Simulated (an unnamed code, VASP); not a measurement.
# Ca2H34S2O25: VASP beside the unnamed code

One calculation is typed for both programs; each brings its own data sets. How far apart do they land? The cell is taken from a series of runs on this material, whose earlier steps may have relaxed, scaled, displaced or heated it; both programs get it as it stands.

Main program and level: unnamed code; plane waves, with VASP 6.6.1 beside it; PBE.

### 1. Starting point

The cell holds 189 atoms: 75 O, 6 S, 102 H and 6 Ca. Its edges and angles: a = 10.669 Å, b = 10.669 Å, c = 25.709 Å, α = 90.0°, β = 90.0°, γ = 90.0°. Vacuum lies along c.

### 2. VASP: single point, PBE

With cell and atoms fixed, the geometry can't cause a difference; cores, projectors, grids and the points listed under the comparison can.

Lines of VASP's logs that name or quote its potential files are left out.

File INCAR:

```
SYSTEM = Ca2H34S2O25
PREC = Accurate
ENCUT = 520
EDIFF = 1E-06
NELM = 120
ISMEAR = -1
SIGMA = 0.05
LREAL = Auto
ALGO = Normal
GGA = PE
NBANDS = 456
LORBIT = 11
LWAVE = .FALSE.
LCHARG = .FALSE.
ISIF = 2
LASPH = .TRUE.
GGA_COMPAT = .FALSE.
EFERMI = MIDGAP
```

File POSCAR:

```
Ca2H34S2O25
1.0
   10.6686000000      0.0000000000      0.0000000000
    0.0000000000     10.6686000000      0.0000000000
    0.0000000000      0.0000000000     25.7091000000
O S H Ca
75 6 102 6
Direct
    0.7990600000      0.9800300000      0.4367500000
    0.7751600000      0.9974400000      0.5286100000
    0.7351800000      0.8064600000      0.4921600000
    0.9368100000      0.8709000000      0.4940800000
    0.7774400000      0.7664600000      0.3089000000
    0.6918200000      0.5955400000      0.3556800000
    0.5809300000      0.6786600000      0.2830800000
    0.7638600000      0.5653400000      0.2728600000
    0.8684100000      0.2177800000      0.7088300000
    0.0192700000      0.1054500000      0.6579700000
    0.9798000000      0.3257900000      0.6459700000
    0.0846800000      0.2545300000      0.7184100000
    0.3776400000      0.4452800000      0.4808200000
    0.5771200000      0.5417700000      0.4853400000
    0.4385700000      0.5304400000      0.5614400000
    0.5393900000      0.3536000000      0.5331200000
    0.8954800000      0.1244300000      0.2673600000
    0.1139500000      0.1764100000      0.2560200000
    0.0225000000      0.2265000000      0.3298200000
    0.0591300000      0.0264100000      0.3188800000
    0.4836700000      0.2760600000      0.2779000000
    0.4954100000      0.1964700000      0.3605100000
    0.4693600000      0.4131900000      0.3494700000
    0.2998900000      0.2651200000      0.3328100000
    0.0938900000      0.5395600000      0.6589900000
    0.9254700000      0.2033100000      0.4334100000
    0.5041600000      0.9508600000      0.2676400000
    0.0598800000      0.7270900000      0.5645000000
    0.0821700000      0.7360300000      0.3867000000
    0.8494300000      0.6581900000      0.4278400000
[... 153 atom lines left out ...]
    0.9850600000      0.7483400000      0.6595000000
    0.1389200000      0.3928200000      0.2769500000
    0.6719600000      0.1445800000      0.2806200000
    0.4858200000      0.5902000000      0.3982300000
    0.1583200000      0.1305800000      0.3963000000
    0.6867600000      0.2012500000      0.5517200000
```

File KPOINTS:

```
Automatic mesh
0
Gamma
1 1 1
0 0 0
```

Potentials, in the order of the species: O, S, H and Ca_sv (PBE family, release 64).

Command:

```
export OMP_NUM_THREADS=3
mpirun -np 1 vasp_gam
```

Numbers of over 12 decimals in the logs are rounded to 6 here.

What it wrote:

```text
[banner, memory and clock lines left out]
running    1 mpi-ranks, on    1 nodes
[...]
Offloading initialized ...    1 GPUs detected
[...]
LDA part: xc-table for (Slater+PW92), standard interpolation
 POSCAR, INCAR and KPOINTS ok, starting setup
[...]
entering main loop
       N       E                     dE             d eps       ncg     rms          rms(c)
DAV:   1     0.670714574101E+04    0.67071E+04   -0.34392E+05   976   0.130E+03
DAV:   2    -0.233407205891E+03   -0.69406E+04   -0.66543E+04  1168   0.340E+02
DAV:   3    -0.105629140804E+04   -0.82288E+03   -0.81685E+03  1112   0.125E+02
DAV:   4    -0.107925301132E+04   -0.22962E+02   -0.22863E+02  1136   0.222E+01
[...]
DAV:  27    -0.971923476938E+03   -0.70973E-05   -0.35642E-07   760   0.885E-04    0.498E-04
DAV:  28    -0.971923477963E+03   -0.10246E-05   -0.10157E-07   776   0.491E-04    0.365E-04
DAV:  29    -0.971923478402E+03   -0.43874E-06   -0.34220E-08   744   0.222E-04
   1 F= -.97192348E+03 E0= -.97192348E+03  d E =-.204496E-16
```

OUTCAR, selected parts (step 2):

```text
  FREE ENERGIE OF THE ION-ELECTRON SYSTEM (eV)
  ---------------------------------------------------
  free  energy   TOTEN  =      -971.9234784018 eV

  energy  without entropy=     -971.9234784018  energy(sigma->0) =     -971.92347840
```

### 3. The unnamed code: single point, PBE

The unnamed code runs on its default PAW (the set named soft_2) files.

The same cell, functional, mesh and smearing now go to the unnamed code, which takes its cutoff from its data sets.

File input.yaml:

```yaml
crystal:
  lattice:
    - [10.6686, 0.0, 0.0]
    - [0.0, 10.6686, 0.0]
    - [0.0, 0.0, 25.7091]
  atoms:
    - { symbol: O, position: [0.79906, 0.98003, 0.43675] }
    - { symbol: S, position: [0.81117, 0.91651, 0.48782] }
    - { symbol: O, position: [0.77516, 0.99744, 0.52861] }
    - { symbol: O, position: [0.73518, 0.80646, 0.49216] }
    - { symbol: O, position: [0.93681, 0.8709, 0.49408] }
    - { symbol: O, position: [0.77744, 0.76646, 0.3089] }
    - { symbol: S, position: [0.70379, 0.65387, 0.30459] }
    - { symbol: O, position: [0.69182, 0.59554, 0.35568] }
    - { symbol: O, position: [0.58093, 0.67866, 0.28308] }
    - { symbol: O, position: [0.76386, 0.56534, 0.27286] }
    - { symbol: O, position: [0.86841, 0.21778, 0.70883] }
    - { symbol: S, position: [0.98474, 0.22759, 0.6819] }
    - { symbol: O, position: [0.01927, 0.10545, 0.65797] }
    - { symbol: O, position: [0.9798, 0.32579, 0.64597] }
    - { symbol: O, position: [0.08468, 0.25453, 0.71841] }
    - { symbol: O, position: [0.37764, 0.44528, 0.48082] }
    - { symbol: S, position: [0.48516, 0.46727, 0.51381] }
    - { symbol: O, position: [0.57712, 0.54177, 0.48534] }
    - { symbol: O, position: [0.43857, 0.53044, 0.56144] }
    - { symbol: O, position: [0.53939, 0.3536, 0.53312] }
    - { symbol: O, position: [0.89548, 0.12443, 0.26736] }
    - { symbol: S, position: [0.01706, 0.13398, 0.2906] }
    - { symbol: O, position: [0.11395, 0.17641, 0.25602] }
    - { symbol: O, position: [0.0225, 0.2265, 0.32982] }
    - { symbol: O, position: [0.05913, 0.02641, 0.31888] }
    - { symbol: O, position: [0.48367, 0.27606, 0.2779] }
    - { symbol: S, position: [0.43444, 0.29182, 0.32912] }
    - { symbol: O, position: [0.49541, 0.19647, 0.36051] }
    - { symbol: O, position: [0.46936, 0.41319, 0.34947] }
    - { symbol: O, position: [0.29989, 0.26512, 0.33281] }
[... 153 atom lines left out ...]
    - { symbol: Ca, position: [0.98506, 0.74834, 0.6595] }
    - { symbol: Ca, position: [0.13892, 0.39282, 0.27695] }
    - { symbol: Ca, position: [0.67196, 0.14458, 0.28062] }
    - { symbol: Ca, position: [0.48582, 0.5902, 0.39823] }
    - { symbol: Ca, position: [0.15832, 0.13058, 0.3963] }
    - { symbol: Ca, position: [0.68676, 0.20125, 0.55172] }
kpoints:
  mp_grid: { grid: [1, 1, 1] }
hamiltonian:
  xc: pbe
scf:
  occupations: { method: fermi_dirac, width: 0.05 }
output:
  forces: true
  eigenvalues: true
  populations: true
```

Command:

```
dft run input.yaml --threads 4 --pin off --max-ram 15872MiB --backend cpu --events-out ev --progress --plain --runs-dir out
```

What it wrote:

```text
Engine: dft, aarch64-unknown-linux-gnu
Pseudopotentials: kind: paw
Pseudopotential: O, paw, valence charge 6, recommended cutoff 420 eV (normal), O.paw
Pseudopotential: S, paw, valence charge 6, recommended cutoff 420 eV (normal), S.paw
Pseudopotential: H, paw, valence charge 1, recommended cutoff 420 eV (normal), H.paw
Pseudopotential: Ca, paw, valence charge 10, recommended cutoff 420 eV (normal), Ca.paw
Functional definition: PBE
  parameter kappa = 0.804
  parameter beta = 0.066725
  exchange = pbe_x(kappa = kappa, mu = beta*pi^2/3)
  correlation = pbe_c(beta = beta)
Crystal: 189 atoms, lattice volume = 2926.185 Å³
Basis set: ecut = 420 eV, 57201 PW (Γ), exchange–correlation on 144×144×360 points (8 copies of the dense FFT grid, shifted against one another)
Bands: 513, of which v1, the nominal top of the filled ones, is band 324 counted from 1 (323 counted from 0)
Symmetry: 1 space group operations
Space group: P1 (ITA 1), of the structure as read, at distance tolerance 1.4e-4 Å
k-points: 1
Non-local potential: O, projectors of the file, l = 0: 2, l = 1: 2, l = 2: 1
Non-local potential: S, projectors of the file, l = 0: 2, l = 1: 2, l = 2: 2
Non-local potential: H, projectors of the file, l = 0: 2, l = 1: 1
Non-local potential: Ca, projectors of the file, l = 0: 3, l = 1: 2, l = 2: 2
PAW form: soft (Blöchl's): semilocal exchange-correlation on the pseudo side does not see the compensation charge
PAW one-centre angular grid: O, 110 points (default); XC on 64 Gauss nodes
PAW one-centre angular grid: S, 110 points (default); XC on 64 Gauss nodes
PAW one-centre angular grid: H, 110 points (default); XC on 64 Gauss nodes
PAW one-centre angular grid: Ca, 110 points (default); XC on 64 Gauss nodes
Initial density: superposition of atomic densities (neutral atoms: chi_scale 0, normalization atom), corrected by the library's trained network
Initial wavefunctions: pseudopotential atomic-orbital guess
Functional: x = pbe(κ = 0.804, μ = 0.219515), c = pbe(β = 0.066725)
SCF iter   1: F=—  HF=-60521.740805 eV  |F-HF|=—  |Δ(HF+E_count)|=         —  Δρ=2.62e-3  dr2=3.66e-1  ethr=1.77e-3  ⟨swp⟩=8.0  Hψ=2778  notcnv=0  defer=164
preconditioner: auto → Resta (q_TF=auto, 2.122 Å⁻¹)  ε∞=2.0  [insulator: Δε(μ)=4.083 eV  Ē_g=16.825 eV  σ=0.050 eV  W_gap=1.00  n_scr=460 (ndim 8)  ℏωp=17.1 eV  f_vac=0.449  D(μ)=0.00/eV (n_scr^D=0)  ε∞_Penn≈2.0  vacuum switching on, ρ_ref=2.1e-2 e/Å³]
SCF iter   2: F=—  HF=-60521.537028 eV  |F-HF|=—  |Δ(HF+E_count)|=   2.04e-1  Δρ=1.43e-3  dr2=6.04e-2  ethr=5.66e-5  ⟨swp⟩=2.0  Hψ=801  notcnv=0  defer=182
SCF iter   3: F=—  HF=-60521.534462 eV  |F-HF|=—  |Δ(HF+E_count)|=   2.57e-3  Δρ=6.56e-4  dr2=1.30e-2  ethr=9.32e-6  ⟨swp⟩=2.0  Hψ=656  notcnv=0  defer=182
SCF iter   4: F=—  HF=-60521.532767 eV  |F-HF|=—  |Δ(HF+E_count)|=   1.69e-3  Δρ=2.10e-4  dr2=9.03e-4  ethr=2.00e-6  ⟨swp⟩=2.0  Hψ=646  notcnv=0  defer=182
SCF iter   5: F=—  HF=-60521.532955 eV  |F-HF|=—  |Δ(HF+E_count)|=   1.87e-4  Δρ=9.41e-5  dr2=1.91e-4  ethr=1.39e-7  ⟨swp⟩=2.0  Hψ=646  notcnv=0  defer=182
SCF iter   6: F=—  HF=-60521.532967 eV  |F-HF|=—  |Δ(HF+E_count)|=   1.16e-5  Δρ=2.42e-5  dr2=1.07e-5  ethr=2.94e-8  ⟨swp⟩=2.0  Hψ=646  notcnv=0  defer=182
SCF iter   7: F=—  HF=-60521.534818 eV  |F-HF|=—  |Δ(HF+E_count)|=   1.85e-3  Δρ=8.29e-6  dr2=1.08e-6  ethr=1.65e-9  ⟨swp⟩=3.0  Hψ=910  notcnv=0  defer=182
SCF iter   8: F=—  HF=-60521.534819 eV  |F-HF|=—  |Δ(HF+E_count)|=   1.20e-6  Δρ=3.18e-6  dr2=2.01e-7  ethr=1.67e-10  ⟨swp⟩=3.0  Hψ=646  notcnv=0  defer=182
SCF iter   9: F=-60521.534819 eV  HF=-60521.534819 eV  |F-HF|=6.96e-9  |Δ(HF+E_count)|=   3.32e-8  Δρ=9.06e-7  dr2=1.32e-8  ethr=1.54e-11  ⟨swp⟩=18.0  Hψ=3687  notcnv=0
SCF 1 converged in 9 iterations: F = -60521.534819 eV  dr2 = 1.32e-8
  greatest PAW one-centre occupation: 0.995 electrons in one spin orbital (limit 2), on the Ca atom at site 183 (counted from 0), in its partial waves of l = 0
SCF converged after 9 iterations
Free energy (F): -60521.534819 eV
Harris-Foulkes:  -60521.534819 eV  (|F-HF|=6.96e-9)
Internal energy: -60521.534819 eV  (E = F + TS)
E sigma→0 (E₀):  -60521.534819 eV
Fermi energy:    0.048590 eV
--- Per-component energies (eV) ---
  E_band       = -7149.084609
  E_kinetic    = 16995.439569
  E_local      = -272310.689631  (includes V_loc(G=0)·N_el)
  E_nonlocal   = 4321.725402
  E_hartree    = 128420.567384
  E_xc         = -7837.018290
  E_vxc        = -9770.182805  (∫ρ·V_xc dr)
  E_paw        = -20715.144722  (= ΣΔE_a)
  E_vpaw       = -3226.587597  (= ΣTr[D̂ρ^β])
  E_aug_tail   = 0.069985  (compensation charges beyond the density's cutoff)
  E_ewald      = 90603.515484
  E_smearing   = -0.000000  (= −TS)
  E_closure    = -0.000000  (closes the sum)
  Σ components = -60521.534819   (vs F -60521.534819, Δ=0.00e0)
--- Forces (eV/Å), atoms counted from 1 ---
[...]
--- Löwdin populations: 189 sites ---
  site symbol       q [e]
     0      O      6.7431
     1      S      3.4153
     2      O      6.8265
     3      O      6.7517
     4      O      6.7487
     5      O      6.7514
     6      S      3.4012
     7      O      6.8289
     8      O      6.7898
     9      O      6.7647
    10      O      6.7742
    11      S      3.4059
    12      O      6.7353
    13      O      6.7536
    14      O      6.7871
    15      O      6.8136
    16      S      3.4497
    17      O      6.8388
    18      O      6.7825
    19      O      6.8592
    20      O      6.8264
    21      S      3.3923
    22      O      6.8720
    23      O      6.9129
[...]
181      H      0.5784
   182      H      0.5946
   183     Ca      8.2713
   184     Ca      8.2632
   185     Ca      8.2638
   186     Ca      8.2664
   187     Ca      8.2673
   188     Ca      8.2698
  spilling = 0.013802 (of n_electrons = 648.000000)
```

The job ended after 74 s (4 threads of Arm Neoverse V1, shared host; peak memory 3.9 GiB).

In the SCF lines HF is the Harris–Foulkes energy and dr2 the Hartree energy of the density residual, in eV; the loop may stop once dr2 is under the threshold and the program's other checks hold. Hψ counts applications of the Hamiltonian.

### 4. Comparison

Known differences besides the potentials themselves: the cutoff is 420 eV in the unnamed code and 520 eV in VASP (PREC = Accurate, projectors in real space). Total energies have different zeros and are not compared.

The two programs side by side:

```
              quantity  unnamed  VASP  difference
gap on the k mesh (eV)   4.012  3.994      +0.018
```

Forces on 7 of the 189 atoms, those with the largest forces and the largest differences (eV/Å; atoms numbered as in POSCAR):

```
atom        unnamed x, y, z           VASP x, y, z
  O2   -1.120, 3.529, 3.133   -0.965, 3.175, 2.715
  O8  3.049, -2.783, -3.281  2.759, -2.367, -2.917
 O11  -0.360, 3.949, -4.018  -0.329, 3.472, -3.595
 O18   2.494, 0.460, -4.429   2.191, 0.288, -4.175
 O19   -0.750, 5.294, 4.504   -0.783, 4.900, 4.098
 O20   0.759, -5.370, 1.273   0.605, -5.027, 1.025
 O21  0.955, -0.442, -4.843  0.770, -0.362, -4.395
```

The forces differ by 99 meV/Å r.m.s., which is 11.2 % of the r.m.s. force of 0.885 eV/Å (both taken over all components). A gap on the mesh is an upper bound, since the band edges may lie between its points. Where the cell holds vacuum, a pressure given here is an average over it and none of the material.

### 5. Summary of results

| Quantity | Value |
| --- | --- |
| r.m.s. force difference (single point, PBE) | 11 % of the r.m.s. force |

The r.m.s. force difference is 11 % of the r.m.s. force (single point, PBE), beyond the 3 % picked in this series as the mark of a large difference. What causes the difference of the single point, PBE pair stays open here. How closely two codes agree says nothing of how well the functional describes the real material.

[Lines on the potential files, build, host, timing and source positions are cut from VASP's logs without a mark.]

[Logs are printed without paths, hosts, clocks, repeated set-up lines and the standing remarks that a program may print on its own settings, such as how far it seeks lower states.]

[Hosts, paths, dates, database ids (printed as entryN), source tags and the programs' standing remarks are cut or masked in the printed files.]

[VASP runs that did not converge can be left out without a line of their own.]
